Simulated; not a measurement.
# Screening candidate structures of Tl₄Te

Computed with DFT PBE, scalar-relativistic, plane waves, PAW. The screen uses 420 eV, coarse Γ-centred meshes (up to 0.6 Å⁻¹ on the start cell), Gaussian smearing of 0.2 eV, tolerances of 0.08 eV/Å and 0.8 GPa and 16 steps at most, with the symmetry of each start kept. No spin polarisation. Energies are free energies per atom, good to about 0.1 eV/atom between metallic cells, end volumes are rough, and groups of ends are read at 0.1 Å.

The candidates are structure types from databases with the species swapped and random cells on Wyckoff sites, with guessed sizes.

| # | made from | sites | V start (Å³/atom) |
| --- | --- | --- | --- |
| 1 | random sites (R-3m) | Tl 9d, 3b; Te 3a | 32.3 |
| 2 | random sites (P6/mmm) | Tl 6m, 1a, 1b; Te 2c | 37.4 |
| 3 | random sites (P-62m) | Tl 3g, 1a; Te 1b | 32.8 |
| 4 | random sites (P-43m) | Tl 4e; Te 1b | 35.9 |
| 5 | random sites (P6_3/mmc) | Tl 6h, 2d; Te 2c | 40.0 |
| 6 | random sites (Fm-3m) | Tl 24e, 8c; Te 4b, 4a | 39.4 |
| 7 | random sites (R3m) | Tl 9b, 3a; Te 3a | 32.3 |
| 8 | random sites (F-43m) | Tl 16e; Te 4b | 37.9 |
| 9 | random sites (P6/mmm) | Tl 3f, 1b; Te 1a | 38.0 |
| 10 | random sites (P-62m) | Tl 3f, 1a; Te 1b | 31.5 |
| 11 | random sites (Fd-3m) | Tl 32e; Te 8b | 31.4 |
| 12 | random sites (Immm) | Tl 4i, 2c, 2b; Te 2d | 31.7 |
| 13 | random sites (P-6m2) | Tl 2i, 2h; Te 1a | 39.5 |
| 14 | Co4H cell (P-3m1) | Tl 2d, 2d; Te 1a | 29.3 |
| 15 | random sites (Fd-3m) | Tl 32e; Te 8a | 32.9 |
| 16 | random sites (Pm-3m) | Tl 8g; Te 1a, 1b | 34.5 |
| 17 | FeCl4 cell (Cmmm) | Tl 4j, 4g; Te 2c | 32.0 |
| 18 | CrGa4 cell (Im-3m) | Tl 8c; Te 2a | 33.4 |
| 19 | SrAl4 cell (I4/mmm) | Tl 4d, 4e; Te 2a | 38.6 |
| 20 | random sites (R-3m) | Tl 6c, 6c; Te 3b | 35.7 |

**Question.** What does the screen give?

**Answer.** The lowest end has space group R-3m (No. 166) and 32.4 Å³/atom; only candidate 20 reaches it. The lowest start before relaxing, candidate 20, is that one. 3 other ends lie within 0.1 eV/atom of it, so the top isn't resolved yet.

| # | E start (eV/atom) | E end (eV/atom) | end group | V end (Å³/atom) | finished | same end as |
| --- | --- | --- | --- | --- | --- | --- |
| 20 | 0.25 | 0.00 | R-3m | 32.4 | yes | - |
| 7 | 1.35 | 0.07 | R3m | 40.0 | yes | - |
| 14 | 0.67 | 0.08 | P-3m1 | 34.8 | yes | - |
| 17 | 1.66 | 0.08 | Cmmm | 38.4 | yes | - |
| 19 | 0.27 | 0.12 | I4/mmm | 35.1 | yes | - |
| 13 | 0.79 | 0.15 | P-6m2 | 38.2 | yes | - |
| 12 | 0.85 | 0.16 | Immm | 37.9 | yes | - |
| 18 | 0.36 | 0.18 | Im-3m | 41.9 | yes | - |
| 16 | 0.76 | 0.19 | Im-3m | 44.9 | yes | 18 |
| 2 | 1.63 | 0.20 | P6/mmm | 39.8 | yes | - |
| 8 | 1.59 | 0.20 | F-43m | 41.6 | yes | - |
| 9 | 0.82 | 0.20 | P6/mmm | 49.4 | yes | - |
| 3 | 0.83 | 0.20 | P6/mmm | 49.1 | yes | 9 |
| 1 | 0.51 | 0.22 | R-3m | 45.5 | yes | - |
| 11 | 0.49 | 0.22 | Fd-3m | 41.0 | yes | - |
| 15 | 0.45 | 0.22 | Fd-3m | 40.3 | yes | 11 |
| 4 | 0.32 | 0.22 | P-43m | 40.9 | yes | - |
| 5 | 2.11 | 0.22 | P6_3/mmc | 43.1 | yes | - |
| 10 | 1.32 | 0.32 | P6/mmm | 48.3 | yes | - |
| 6 | 0.83 | 0.39 | Pm-3m | 50.9 | yes | - |

Energies count from the lowest end; groups are read at 0.1 Å. Ends are matched loosely, so a merged end can be a slightly distorted copy, and ends listed apart can be strained forms of one structure.

Spin–orbit coupling, which can matter for Te and Tl, is left out. The runs shown took about 16 CPU minutes on Arm Neoverse V1, a shared host. Some candidate types were left out of the draw beforehand, so a known form may be missing.
